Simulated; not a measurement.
BaPtSb-type CmCrSi

The computed numbers are results of PBEsol, scalar-relativistic (collinear spin) in a plane-wave PAW code at 420 eV, Γ-centred 8×8×8 mesh, 0.05 eV Gaussian smearing. The datasets are the program's generated set soft_2.

```yaml
crystal:
  lattice:
    - [4.23202, 0.00000, 0.00000]
    - [-2.11601, 3.66504, 0.00000]
    - [0.00000, 0.00000, 3.67411]
  atoms:
    - { symbol: Cm, position: [0.00000, 0.00000, 0.00000] }
    - { symbol: Cr, position: [0.66667, 0.33333, 0.50000] }
    - { symbol: Si, position: [0.33333, 0.66667, 0.50000] }
```

The structure was built from a prototype; whether the compound forms in it isn't claimed.

Magnetic state: ferrimagnetic, site spin moments Cm 6.57; Cr -2.68 μB.

The run above is the reference. The same cell was run again with other input settings; several of them aren't fit for production, so the rows show the settings' effect and aren't properties of the material.

```tsv
keys changed	outcome	ΔE (meV/atom)	P (GPa)	gap on the mesh (eV)	cell moment (μB)	largest force component (eV/Å)	SCF iterations	rough core-seconds	new warnings
none (reference)	converged	0.0	0.0	metal	3.87	0.000	–	–	–
scf.lower_state_search: "off"; scf.mixing.algorithm: "anderson"; scf.mixing.beta: 0.3	converged	0.0	0.0	metal	3.87	0.000	18	40	–
```

ΔE is the energy with the smearing extrapolated to zero. It is left out where the change alters the Hamiltonian or the spin treatment. The varied runs start from atomic densities (corrected by the program's trained start where that serves), with the default search for lower states unless a row changes it, while the reference went on from a saved state, so a magnet may end in another state whatever the setting.

Problem. What happens with these changes: scf.occupations.width: 0.05 → null; scf.occupations.method: "gaussian" → "tetrahedron"?

Solution. outcome converged, ΔE (meV/atom) 1.4, P (GPa) 0.0, gap on the mesh (eV) metal, cell moment (μB) 3.92, largest force component (eV/Å) 0.000, SCF iterations 17, rough core-seconds 40, new warnings band table not solved further; tetrahedron derivatives may miss energy slope.

1 further run (cut off, refused for memory, with changed atoms or starts, or in doubt) is left out.

Of the reference: Without a U the 5f levels of Cm lie too near the Fermi level, so their share of the states there, and what hangs on it, is overstated. These numbers lack spin–orbit coupling. The run wasn't fully tested for a lower electronic state. Site moments are of spin, integrated over atomic spheres. The antiparallel order was set by the start and isn't a prediction.
